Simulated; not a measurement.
Structures of GeAs2: which is lowest?

Plane-wave DFT with scalar-relativistic PAW potentials, cutoff 420 eV, Γ-centred meshes chosen by cell and gap, Gaussian smearing with energies taken to zero width. Every cell was relaxed (cell and atoms) in a run of its own, within the symmetry of its start. Functional: PBE.

Relaxed structures (starts from databases or built by putting these elements on another compound's sites):
A. Fd-3m, 6 atoms in the computed cell, a = 7.921 Å; sites (symmetry × multiplicity) Ge -43m × 8, As .-3m × 16; start: built
B. P6/mmm, 3 atoms in the computed cell, a = 4.951 Å, c = 2.794 Å; sites (symmetry × multiplicity) Ge 6/mmm × 1, As -6m2 × 2; start: built

Q: Rank them by energy. Could pressure change the order?

A:
```tsv
structure	group	E − E(lowest) (meV/atom)	V (Å³/atom)	gap on mesh (eV)
B	P6/mmm	0.0	19.77	0.00
A	Fd-3m	154	20.70	0.00
```

B is lowest, 154 meV/atom under A. The lowest is also the densest of these, so pressure wouldn't bring one of the others in at first order. Other structures may lie lower than all of these, and vibrations aren't counted.

Of two timed runs behind this (PBE cell relaxation; inputs of 3 to 6 atoms), the shorter took 46 s of wall time and the longer 4.2 min, on one thread of Arm Neoverse V2. The hosts were shared, so the times are rough. The program was a development build.
